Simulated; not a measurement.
A crystal relaxed with r2SCAN in a PAW code has space group P6_3/m (No. 176) and a = 6.415 Å, c = 2.411 Å.

```json
{"atom": "C", "site": "6h", "x": "0.2268", "y": "0.8216", "z": "0.7500"}
{"atom": "Xx", "site": "2d", "x": "0.3333", "y": "0.6667", "z": "0.7500"}
{"atom": "Xx", "site": "6h", "x": "0.9666", "y": "0.6700", "z": "0.7500"}
```

r2SCAN gives an indirect gap of 3.76 eV, from Γ to H–K (0.48 of the way from H); the least direct gap is 3.94 eV at Γ. HSE06 gives an indirect gap of 4.87 eV, from Γ to H–K (0.48 of the way from H); the least direct gap is 5.10 eV at Γ. The PBE gap is indirect, 3.25 eV (Γ to H–K (0.50 of the way from H)), below the direct gap of 3.45 eV at Γ. Meshes: r2SCAN 6×6×10, HSE06 6×6×6, PBE 6×6×10. r2SCAN's ε∞ is 4.9 along x and y, 4.7 along z.

Question: Which element is Xx?
A. N
B. As
C. Bi
D. P

Answer: A. Xx is N: C₃N₄ on the sites of β-Si3N4 (relaxed group P6_3/m). C has 4 N at 1.45–1.46 Å; N has 3 C at 1.46 Å; N has 3 C at 1.45 Å.

(Calculated; spin-unpolarised; the phase may be known or hypothetical.)

Where an edge lies off the special points, it is a point of the mesh or the k point where a search put PBE's edge or least direct gap, reused for the other functionals, whose own edges may lie a little apart; PBE's own value is read along its path and can be a few hundredths of an eV high.

The meshes of the hybrids are coarse, so their gaps aren't converged to the digits shown.

For a response run the program warns that the ground state's bands aren't all converged, so ε∞ carries an extra error.

Cost: 7 timed runs behind this (inputs of 14 atoms) needed 7 s to 2.6 min of wall time each (median 23 s), on one NVIDIA H100 GPU, with 2 threads of AMD EPYC 7R13 (Zen 3). Of these: r2SCAN single point, 7 s; PBE band structure, 8.3 s; r2SCAN relaxation, 14 s; PBE relaxation, 23 s; HSE06 single point, 2.1 min. Each time covers all that its run computed. The hosts were shared with other jobs. The program was a development build.
